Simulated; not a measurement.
## TaCr, a known structure type with other elements, at an estimated volume

```yaml
crystal:
  lattice:
    - [2.96455, 0.00000, 0.00000]
    - [0.00000, 2.96455, 0.00000]
    - [0.00000, 0.00000, 3.30812]
  atoms:
    - { symbol: Ta, position: [0.50000, 0.50000, 0.50000] }
    - { symbol: Cr, position: [0.00000, 0.00000, 0.00000] }
```

Level: PBEsol, spin-orbit coupling; 420 eV; 10×10×8 Γ-centred mesh; fermi-dirac occupations (width 0.0174 eV); the program, fixed geometry.

The state carries no moments; the state need not be the lowest.

(1) What happens at the Fermi level?

(2) Which element gives electrons and which takes them?

(3) Are the atoms at rest?

(4) Is the cell too large or too small?

Origin: a known structure type with other elements, at an estimated volume, so it need not be a known compound. Caveats: the SCF threshold is loose for a stress.

Cost: 49 s on 2 threads of Arm Neoverse V1, on a shared host, peak memory 0.59 GiB (start from a saved density). The time holds forces, stress, Bader, DOS, bands, ELF.

## Answers

(1) It is a metal, with about 2 states/eV a cell as the mean within 0.25 eV of the Fermi level, mostly Cr d (67 %) and Ta d (21 %).

(2) Bader charges in e: Ta +0.22, Cr -0.22. In the mean Ta gives up most and Cr takes most.

(3) The forces vanish by the symmetry of the sites.

(4) The pressure is -1.7 GPa (compression positive), so with the atoms held at these fractions the cell would first shrink. The principal stresses -17.4, 6.1, 6.1 GPa differ, so its shape would change too.
